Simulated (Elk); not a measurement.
**A metal with nuclear charge 24.17 (Cr–Mn)**

In a virtual crystal each site holds one averaged atom with a fractional nuclear charge, a model of a random alloy or of doping without local disorder.

Elk 11.2.3 (with local patches), all-electron APW+lo, PBEsol, scalar-relativistic bands, R·Kmax = 7.5, lmax = 8, energies extrapolated to zero smearing, Fermi–Dirac smearing of 0.082 eV, spheres of 2.22 bohr, meshes bcc 19×19×19, fcc 18×18×18, hcp 17×17×9; all structures at 11.64 Å³/atom, hcp at c/a = 1.62. For eight real non-magnetic metals such differences agreed with a second LAPW code within 2 meV/atom on the same meshes, but the meshes themselves leave up to 10 meV/atom. N(EF) comes from the interpolated density of states. The volume was set, not relaxed. Ferromagnetic starts of bcc and fcc and hcp fell back to the non-magnetic state.

Antiferromagnetic order, which Cr and Mn prefer near zero pressure, wasn't tried.

| structure | E − E(bcc, no spin) (meV/atom) | N(EF), interpolated DOS (states/eV/atom) |
| --- | --- | --- |
| bcc | 0.0 | ? |
| fcc | ? | 1.65 |
| hcp | 372.4 | 2.11 |

(1) Give the missing entry: row "bcc", column "N(EF), interpolated DOS (states/eV/atom)".

(2) Fill in "E − E(bcc, no spin) (meV/atom)" for the row "fcc".

## Answers

(1) 1.00.

(2) 309.9.

Time and hardware: 3 timed runs behind this took 28 to 65 s of wall time each, on one thread of Arm Neoverse N1. Launch command: `OMP_NUM_THREADS=1 elk`. The hosts were shared, so the times are rough.
